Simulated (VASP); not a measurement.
# YN in VASP: relaxation of the atoms with PBE+D3(BJ)

Aim: the relaxation of the atoms of YN with PBE+D3(BJ).

Everything below comes from runs of VASP 6.6.1. Logs are shortened: lines on timing, memory, paths and dates and some standing lists are left out, and cuts for length are marked.

**1. Starting point**

The cell holds a slab with vacuum, 16 atoms: a = 3.441 Å, b = 4.866 Å, c = 26.043 Å, α = 90.00°, β = 90.00°, γ = 90.00°.

The cell was built by a generator and needn't be a form met in nature.

**2. Relaxation of the atoms, PBE+D3(BJ)**

Input file INCAR:

```
PREC = Accurate
ENCUT = 520
EDIFF = 1E-6
ISMEAR = 0
SIGMA = 0.03
LREAL = F
LASPH = T
NELM = 120
ALGO = Normal
ISIF = 2
LWAVE = F
LCHARG = F
LDIPOL = T
IDIPOL = 3
DIPOL = 0.5 0.5 0.500
GGA = PE
IVDW = 12
IBRION = 2
NSW = 90
EDIFFG = -0.01
KPAR = 4
```

Input file KPOINTS:

```
regular mesh
0
Gamma
  8 5 1
```

Input file POSCAR:

```
YN
1.0
    3.4409937400      0.0000000000      0.0000000000
    0.0000000000      4.8663000000      0.0000000000
    0.0000000000      0.0000000000     26.0434941800
Y N
8 8
Direct
    0.0000000000      0.0000000000      0.2687811400
    0.5000000000      0.5000000000      0.3348420300
    0.0000000000      0.0000000000      0.4009067500
    0.5000000000      0.5000000000      0.4669676400
    0.0000000000      0.0000000000      0.5330323600
    0.5000000000      0.5000000000      0.5990932500
    0.0000000000      0.0000000000      0.6651541400
    0.5000000000      0.5000000000      0.7312188600
    0.0000000000      0.5000000000      0.2687811400
    0.5000000000      0.0000000000      0.3348420300
    0.0000000000      0.5000000000      0.4009067500
    0.5000000000      0.0000000000      0.4669676400
    0.0000000000      0.5000000000      0.5330323600
    0.5000000000      0.0000000000      0.5990932500
    0.0000000000      0.5000000000      0.6651541400
    0.5000000000      0.0000000000      0.7312188600
```

Potentials or basis: VASP PAW PBE potentials, release 64 (Y_sv, N).

Run with:

```
$ cat potpaw_PBE.64/Y_sv/POTCAR potpaw_PBE.64/N/POTCAR > POTCAR
$ mpirun -np 4 vasp_std > vasp.out
```

OUTCAR:

```text
PREC = Accurate
   ENCUT = 520
   EDIFF = 1E-6
   ISMEAR = 0
   LREAL = F
   LASPH = T
   NELM = 120
   ISIF = 2
   GGA = PE
   IVDW = 12
   IBRION = 2
   NSW = 90
   EDIFFG = -0.01
 IVDW          = 12

 ion  position               nearest neighbor table
   1  0.000  0.000  0.269-  10 2.43  10 2.43   9 2.43   9 2.43   2 3.44   2 3.44   2 3.44   2 3.44
                             3 3.44
   2  0.500  0.500  0.335-   9 2.43   9 2.43  10 2.43  10 2.43  11 2.43  11 2.43   1 3.44   1 3.44
                             1 3.44   1 3.44   4 3.44   3 3.44   3 3.44   3 3.44   3 3.44
   3  0.000  0.000  0.401-  12 2.43  12 2.43  11 2.43  11 2.43  10 2.43  10 2.43   4 3.44   4 3.44
                             4 3.44   4 3.44   1 3.44   5 3.44   2 3.44   2 3.44   2 3.44   2 3.44
   4  0.500  0.500  0.467-  11 2.43  11 2.43  12 2.43  12 2.43  13 2.43  13 2.43   3 3.44   3 3.44
                             3 3.44   3 3.44   6 3.44   2 3.44   5 3.44   5 3.44   5 3.44   5 3.44
   5  0.000  0.000  0.533-  14 2.43  14 2.43  13 2.43  13 2.43  12 2.43  12 2.43   7 3.44   6 3.44
                             6 3.44   6 3.44   6 3.44   3 3.44   4 3.44   4 3.44   4 3.44   4 3.44
   6  0.500  0.500  0.599-  15 2.43  15 2.43  13 2.43  13 2.43  14 2.43  14 2.43   7 3.44   7 3.44
                             7 3.44   7 3.44   5 3.44   5 3.44   5 3.44   5 3.44   8 3.44   4 3.44
   7  0.000  0.000  0.665-  14 2.43  14 2.43  15 2.43  15 2.43  16 2.43  16 2.43   5 3.44   6 3.44
                             6 3.44   6 3.44   6 3.44   8 3.44   8 3.44   8 3.44   8 3.44
   8  0.500  0.500  0.731-  16 2.43  16 2.43  15 2.43  15 2.43   6 3.44   7 3.44   7 3.44   7 3.44
                             7 3.44
   9  0.000  0.500  0.269-   2 2.43   2 2.43   1 2.43   1 2.43
  10  0.500  0.000  0.335-   1 2.43   1 2.43   2 2.43   2 2.43   3 2.43   3 2.43
  11  0.000  0.500  0.401-   4 2.43   4 2.43   3 2.43   3 2.43   2 2.43   2 2.43
  12  0.500  0.000  0.467-   3 2.43   3 2.43   4 2.43   4 2.43   5 2.43   5 2.43
  13  0.000  0.500  0.533-   6 2.43   6 2.43   5 2.43   5 2.43   4 2.43   4 2.43
  14  0.500  0.000  0.599-   7 2.43   7 2.43   5 2.43   5 2.43   6 2.43   6 2.43
  15  0.000  0.500  0.665-   6 2.43   6 2.43   7 2.43   7 2.43   8 2.43   8 2.43
  16  0.500  0.000  0.731-   8 2.43   8 2.43   7 2.43   7 2.43

  LATTYP: Found a simple orthorhombic cell.
 ALAT       =     3.4409937400
 B/A-ratio  =     1.4142135580
 C/A-ratio  =     7.5685967915

  Lattice vectors:

 A1 = (   3.4409937400,   0.0000000000,   0.0000000000)
 A2 = (   0.0000000000,   4.8663000000,   0.0000000000)
 A3 = (   0.0000000000,   0.0000000000,  26.0434941800)

Analysis of symmetry for initial positions (statically):
=====================================================================
 Subroutine PRICEL returns:
 Original cell was already a primitive cell.

 Routine SETGRP: Setting up the symmetry group for a
 simple orthorhombic supercell.

 Subroutine GETGRP returns: Found  8 space group operations
 (whereof  4 operations were pure point group operations)
 out of a pool of  8 trial point group operations.

The static configuration has the point symmetry C_2v.
 The point group associated with its full space group is D_2h.

Analysis of symmetry for dynamics (positions and initial velocities):
=====================================================================
 Subroutine PRICEL returns:
 Original cell was already a primitive cell.

 Routine SETGRP: Setting up the symmetry group for a
 simple orthorhombic supercell.

 Subroutine GETGRP returns: Found  8 space group operations
 (whereof  4 operations were pure point group operations)
 out of a pool of  8 trial point group operations.

The dynamic configuration has the point symmetry C_2v.
 The point group associated with its full space group is D_2h.

 Subroutine INISYM returns: Found  8 space group operations
 (whereof  4 operations are pure point group operations),
 and found     1 'primitive' translations

----------------------------------------------------------------------------------------

                                     Primitive cell

  volume of cell :     436.0959

  direct lattice vectors                    reciprocal lattice vectors
     3.440993740  0.000000000  0.000000000     0.290613723  0.000000000  0.000000000
     0.000000000  4.866300000  0.000000000     0.000000000  0.205494935  0.000000000
     0.000000000  0.000000000 26.043494180     0.000000000  0.000000000  0.038397305

  length of vectors
     3.440993740  4.866300000 26.043494180     0.290613723  0.205494935  0.038397305

  position of ions in fractional coordinates (direct lattice)
     0.000000000  0.000000000  0.268781140
     0.500000000  0.500000000  0.334842030
     0.000000000  0.000000000  0.400906750
     0.500000000  0.500000000  0.466967640
     0.000000000  0.000000000  0.533032360
     0.500000000  0.500000000  0.599093250
[... 8 lines left out ...]
     0.000000000  0.500000000  0.665154140
     0.500000000  0.000000000  0.731218860

  ion indices of the primitive-cell ions
   primitive index   ion index
[... 39 lines left out ...]
 ===========================================

 Found     15 irreducible k-points:

 Following reciprocal coordinates:
            Coordinates               Weight
  0.000000  0.000000  0.000000      1.000000
  0.125000  0.000000  0.000000      2.000000
  0.250000  0.000000  0.000000      2.000000
  0.375000  0.000000  0.000000      2.000000
  0.500000  0.000000  0.000000      1.000000
  0.000000  0.200000  0.000000      2.000000
  0.125000  0.200000  0.000000      4.000000
  0.250000  0.200000  0.000000      4.000000
  0.375000  0.200000  0.000000      4.000000
  0.500000  0.200000  0.000000      2.000000
  0.000000  0.400000  0.000000      2.000000
  0.125000  0.400000  0.000000      4.000000
  0.250000  0.400000  0.000000      4.000000
  0.375000  0.400000  0.000000      4.000000
  0.500000  0.400000  0.000000      2.000000
   k-points           NKPTS =     15   k-points in BZ     NKDIM =     15   number of bands    NBANDS=     76
   number of dos      NEDOS =    301   number of ions     NIONS =     16
   total plane-waves  NPLWV = 197568
   dimension x,y,z NGX =    28 NGY =   36 NGZ =  196
   dimension x,y,z NGXF=    56 NGYF=   72 NGZF=  392
   ions per type =               8   8
   NGX,Y,Z   is equivalent  to a cutoff of  13.53, 12.30, 12.51 a.u.
   NGXF,Y,Z  is equivalent  to a cutoff of  27.06, 24.60, 25.02 a.u.
 SYSTEM =  unknown system
   PREC   = accura    normal or accurate (medium, high low for compatibility)
   ISTART =      0    job   : 0-new  1-cont  2-samecut
   ICHARG =      2    charge: 1-file 2-atom 10-const
   ISPIN  =      1    spin polarized calculation?
   LNONCOLLINEAR =      F non collinear calculations
   LSORBIT =      F    spin-orbit coupling
   LASPH  =      T    aspherical Exc in radial PAW
   ENCUT  =  520.0 eV  38.22 Ry    6.18 a.u.   6.40  9.05 48.42*2*pi/ulx,y,z
   NELM   =    120;   NELMIN=  2; NELMDL= -5     # of ELM steps
   EDIFF  = 0.1E-05   stopping-criterion for ELM
   LREAL  =      F    real-space projection
   EDIFFG = -.1E-01   stopping-criterion for IOM
   NSW    =     90    number of steps for IOM
   IBRION =      2    ionic relax: 0-MD 1-quasi-New 2-CG
   NFREE  =      1    steps in history (QN), initial steepest desc. (CG)
   ISIF   =      2    stress and relaxation
   ISYM   =      2    0-nonsym 1-usesym 2-fastsym
   POTIM  = 0.5000    time-step for ionic-motion
   TEBEG  =    0.0;   TEEND  =   0.0 temperature during run
   PSTRESS=    0.0 pullay stress
   NELECT =     128.0000    total number of electrons
   NUPDOWN=      -1.0000    fix difference up-down
   EMIN   =  10.00;   EMAX   =-10.00  energy-range for DOS
   EFERMI =   0.00;   METHOD = LEGACY
   ISMEAR =     0;   SIGMA  =   0.03  broadening in eV -4-tet -1-fermi 0-gaus
   EFERMI_NEDOS =   21; number of points for ismear=-14 and -15
   IALGO  =     38    algorithm
   IMIX   =      4    mixing-type and parameters
     AMIX     =   0.40;   BMIX     =  1.00
     AMIX_MAG =   1.60;   BMIX_MAG =  1.00
  volume/ion in A,a.u.               =      27.26       183.93
  Fermi-wavevector in a.u.,A,eV,Ry     =   1.087971  2.055968 16.104968  1.183682
  Thomas-Fermi vector in A             =   2.224143
   LORBIT       =      0    0 simple, 1 ext, 2 COOP (PROOUT), +10 PAW based schemes
   GGA     = PE    functional components
   LHFCALC =     F    Hartree Fock is set to
   AEXX    =    0.0000 exact exchange contribution
   IVDW    =    12    specifies the selected vdW correction
   LEPSILON=     F    determine dielectric tensor
   LRPA    =     F    only Hartree local field effects (RPA)
 conjugate gradient relaxation of ions
 non-spin polarized calculation
 Gauss-broadening in eV      SIGMA  =   0.03
  energy-cutoff  :      520.00
  volume of cell :      436.10
 maximum number of plane-waves:     11802
 NGX is ok and might be reduce to    28
   NGX = 13   NGY = 19   NGZ = 97

--------------------------------------- Ionic step        1  -------------------------------------------

 number of electron     127.9999992 magnetization

 Free energy of the ion-electron system (eV)
  ---------------------------------------------------
  ext. energy  EPLUGINS =         0.00000000
  ---------------------------------------------------
  free energy    TOTEN  =      -140.56368028 eV

  energy without entropy =     -140.56219938  energy(sigma->0) =     -140.56293983

------------------------ aborting loop because EDIFF is reached ----------------------------------------

 Edisp (eV)   -4.29882

 E8    (eV) :    -2.0352
[... 147 lines left out ...]
  FREE ENERGIE OF THE ION-ELECTRON SYSTEM (eV)
  ---------------------------------------------------
  free  energy   TOTEN  =      -145.5014124376 eV

  energy  without entropy=     -145.5014124376  energy(sigma->0) =     -145.50141244

[... ionic steps 4 to 12 ...]

--------------------------------------- Ionic step       13  -------------------------------------------

 number of electron     127.9999987 magnetization

------------------------ aborting loop because EDIFF is reached ----------------------------------------
[... 51 lines left out ...]
 number of electron     127.9999987 magnetization

------------------------ aborting loop because EDIFF is reached ----------------------------------------

 vacuum level on the upper side and lower side of the slab       (xc-potential included)        -0.000        -0.015

 Edisp (eV)   -4.31083

 E8    (eV) :    -2.0406

  FORCE on cell =-STRESS in cart. coord.  units (eV):
  Direction    XX          YY          ZZ          XY          YZ          ZX
  --------------------------------------------------------------------------------------
  -------------------------------------------------------------------------------------
  Total       7.60816    -9.55215    -0.33651     0.00000     0.00000     0.00000
  in kB      27.95168   -35.09375    -1.23630     0.00000     0.00000     0.00000
  external pressure =       -2.79 kB  Pullay stress =        0.00 kB
[... 37 lines left out ...]
--------------------------------------- Ionic step       15  -------------------------------------------

 number of electron     127.9999987 magnetization

 dipolmoment           0.000000      0.000000      0.001375 electrons x Angstroem

 Free energy of the ion-electron system (eV)
  ---------------------------------------------------
  ext. energy  EPLUGINS =         0.00000000
  ---------------------------------------------------
  free energy    TOTEN  =      -141.28100992 eV

  energy without entropy =     -141.28100992  energy(sigma->0) =     -141.28100992

 E-fermi :   1.1947     XC(G=0):  -6.6322

 val. band max:        1.0406525771   @ k =   0.0000   0.0000   0.0000
 cond. band min:       1.3328413936   @ k =   0.3750   0.0000   0.0000
 fundamental gap:      0.2921888165
 Fermi energy:         1.1946555304

 k-point     1 :       0.0000    0.0000    0.0000
  band No.  band energies     occupation
      1     -40.8281      2.00000
      2     -40.8144      2.00000
      3     -40.0913      2.00000
      4     -40.0826      2.00000
      5     -39.8147      2.00000
      6     -39.7487      2.00000
[... 1174 lines left out ...]
     75       5.6706      0.00000
     76       5.6721      0.00000

------------------------ aborting loop because EDIFF is reached ----------------------------------------

 vacuum level on the upper side and lower side of the slab       (xc-potential included)         0.000        -0.014

 Edisp (eV)   -4.31232

 E8    (eV) :    -2.0413

  FORCE on cell =-STRESS in cart. coord.  units (eV):
  Direction    XX          YY          ZZ          XY          YZ          ZX
  --------------------------------------------------------------------------------------
  -------------------------------------------------------------------------------------
  Total       7.65948    -9.51771    -0.16487     0.00000     0.00000     0.00000
  in kB      28.14024   -34.96722    -0.60572     0.00000     0.00000     0.00000
  external pressure =       -2.48 kB  Pullay stress =        0.00 kB
[... 31 lines left out ...]
  FREE ENERGIE OF THE ION-ELECTRON SYSTEM (eV)
  ---------------------------------------------------
  free  energy   TOTEN  =      -145.5933332903 eV

  energy  without entropy=     -145.5933332903  energy(sigma->0) =     -145.59333329

 reached required accuracy - stopping structural energy minimisation

 vacuum level on the upper side and lower side of the slab         3.848         3.833
```

Run time: 39 min. Hardware: 4 MPI ranks of Intel Xeon Platinum 8259CL at 2.50GHz (Skylake/Cascade Lake), shared host; peak memory 0.77 GiB.

What came out:

* Free energy: -145.5933 eV
* Energy gained by relaxing: 45.7 meV/atom
* Ionic steps: 15
* Largest force after relaxing: 0.009 eV/Å
* Band gap on the k mesh: 0.29 eV, indirect (least direct gap 0.45 eV)
* Dispersion energy per atom: -0.270 eV

Forces in eV/Å, atoms in the order of the input:
```
Y    0.000  0.000 -0.009
Y    0.000  0.000  0.006
Y    0.000  0.000  0.000
Y    0.000  0.000 -0.001
Y    0.000  0.000  0.001
Y    0.000  0.000  0.000
Y    0.000  0.000 -0.006
Y    0.000  0.000  0.009
N    0.000  0.000 -0.001
N    0.000  0.000  0.006
N    0.000  0.000  0.004
N    0.000  0.000 -0.004
N    0.000  0.000  0.004
N    0.000  0.000 -0.004
N    0.000  0.000 -0.006
N    0.000  0.000  0.001
```

The path:
```csv
step,energy change (eV),largest force (eV/Å),pressure (GPa)
1,0.0000,1.3684,-2.19
2,-0.4687,0.8329,-1.55
3,-0.6389,0.5008,-0.58
4,-0.7042,0.2470,-0.46
5,-0.7142,0.3133,-0.36
6,-0.7266,0.1424,-0.38
7,-0.7268,0.1688,-0.39
8,-0.7300,0.0299,-0.38
9,-0.7300,0.0221,-0.38
10,-0.7302,0.0164,-0.37
11,-0.7304,0.0323,-0.35
12,-0.7305,0.0197,-0.33
13,-0.7307,0.0285,-0.30
14,-0.7308,0.0174,-0.28
15,-0.7308,0.0088,-0.25
```

Final structure:
```
CELL_PARAMETERS angstrom
3.44099 0.00000 0.00000
0.00000 4.86630 0.00000
0.00000 0.00000 26.04349
ATOMIC_POSITIONS crystal
Y 0.00000 0.00000 0.27218
Y 0.50000 0.50000 0.33135
Y 0.00000 0.00000 0.40233
Y 0.50000 0.50000 0.46575
Y 0.00000 0.00000 0.53425
Y 0.50000 0.50000 0.59767
Y 0.00000 0.00000 0.66864
Y 0.50000 0.50000 0.72782
N 0.00000 0.50000 0.27531
N 0.50000 0.00000 0.32905
N 0.00000 0.50000 0.40401
N 0.50000 0.00000 0.46419
N 0.00000 0.50000 0.53581
N 0.50000 0.00000 0.59599
N 0.00000 0.50000 0.67094
N 0.50000 0.00000 0.72469
```

Expect the measured gap to be larger: semilocal functionals such as PBE lack the derivative discontinuity.
